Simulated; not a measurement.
## Pressure against volume in Be2CdS3

The cell was found from a proposed guess, not taken from experiment.

Method: DFT PBE, scalar-relativistic, plane waves, PAW. Cutoff 420 eV, Γ-centred 4×4×4 mesh (12-atom cell), Gaussian smearing of 0.02 eV, no spin polarisation.

```yaml
crystal:
  lattice:
    - [5.51951, -3.19167, 0.00000]
    - [5.51951, 3.19167, 0.00000]
    - [0.00000, 0.00000, 5.97283]
  atoms:
    - { symbol: Be, position: [0.48551, 0.16837, 0.50451] }
    - { symbol: Be, position: [0.83163, 0.51449, 0.50451] }
    - { symbol: Be, position: [0.51449, 0.83163, 0.00451] }
    - { symbol: Be, position: [0.16837, 0.48551, 0.00451] }
    - { symbol: Cd, position: [0.17837, 0.82163, 0.49927] }
    - { symbol: Cd, position: [0.82163, 0.17837, 0.99927] }
    - { symbol: S, position: [0.54857, 0.83652, 0.36125] }
    - { symbol: S, position: [0.16348, 0.45143, 0.36125] }
    - { symbol: S, position: [0.78346, 0.21654, 0.42422] }
    - { symbol: S, position: [0.45143, 0.16348, 0.86125] }
    - { symbol: S, position: [0.83652, 0.54857, 0.86125] }
    - { symbol: S, position: [0.21654, 0.78346, 0.92422] }
```

The cell was set to several volumes, with shape and atoms relaxed at each where symmetry leaves them free. Pressure is positive in compression, and energies count from the lowest row.

```csv
row,V (Å³/atom),P (GPa),ΔE (meV/atom),gap on mesh (eV)
1,15.432,12.77,75.3,3.37
2,15.958,8.81,40.1,3.37
3,16.484,?,?,?
4,17.011,2.51,4.0,3.19
5,17.537,-0.01,0.0,3.08
6,18.063,-2.17,3.7,2.97
7,18.589,-4.02,13.9,2.87
8,19.290,-6.10,36.2,2.74
```

Question: Find B = −V·ΔP/ΔV from rows 4 and 6 and from rows 1 and 2, and from the two its slope B′ and its value B0 at zero pressure.

Answer: Rows 4 and 6 give −(17.011 + 18.063)/2 × (-2.17 − (2.51))/(18.063 − 17.011) = 78.0 GPa at a mean pressure of 0.17 GPa. Rows 1 and 2 give −(15.432 + 15.958)/2 × (8.81 − (12.77))/(15.958 − 15.432) = 118.2 GPa at a mean pressure of 10.79 GPa. So B′ = (118.2 − 78.0)/(10.79 − (0.17)) = 3.79 and B0 = 78.0 − 3.79 × (0.17) = 77.4 GPa. A third-order Birch–Murnaghan fit to all the energies gives B0 = 77.4 GPa and B′ = 4.0.

Question: Estimate the pressure and energy of row 3.

Answer: From row 5, V0 = 17.537 × (1 + (-0.01)/77.4) = 17.535 Å³/atom. Murnaghan's form P = (B0/B′)·[(V0/V)^B′ − 1] gives (77.4/3.79) × [(17.535/16.484)^3.79 − 1] = 5.39 GPa; the computed pressure is 5.42 GPa, so the estimate is off by -0.03 GPa. The work of compression from row 4, with the mean of the two pressures, gives ΔE = 4.0 + (5.39 + 2.51)/2 × (17.011 − 16.484)/160.2 × 1000 = 17.0 meV/atom (1 eV/Å³ = 160.2 GPa); the computed value is 16.9 meV/atom.

Question: Fit the gap against pressure through the other rows and estimate it at the computed pressure of row 3.

Answer: Over the 7 rows the mean pressure is 1.6843 GPa and the mean gap is 3.084 eV. The sums of products of deviations are S_xx = 285.2 and S_xy = 9.641, so the slope is 9.641/285.2 = 0.0338 (r = 0.96, rms misfit 0.06 eV). At 5.42 GPa the line gives 3.084 + (0.0338) × (5.42 − 1.6843) = 3.21 eV. The computed value is 3.28 eV, so the line is off by -0.07 eV, no more than the largest miss among the fitted rows (0.09 eV). The rows follow a line poorly: the gap bends, or the lowest transition changes along the series.

Kohn–Sham gaps at this level usually fall short of measured ones. All volumes keep the k mesh of the relaxed cell. A later test with randomly moved atoms came back to the same energy, though modes that don't fit the test's cell weren't probed.

Wall time of the runs with 12 atoms in the input, where recorded: PBE cell relaxation (2 runs), 32 to 81 s each; PBE fixed-volume relaxation (7 runs), 59 to 83 s each. They ran on one thread of Arm Neoverse V1. Launch command: `dft run input.yaml --threads 1 --pin off --max-ram 2560MiB --backend cpu --events-out ev --progress --plain --runs-dir out`. Each time covers all that its run computed. The hosts were shared, and the program was a development build.
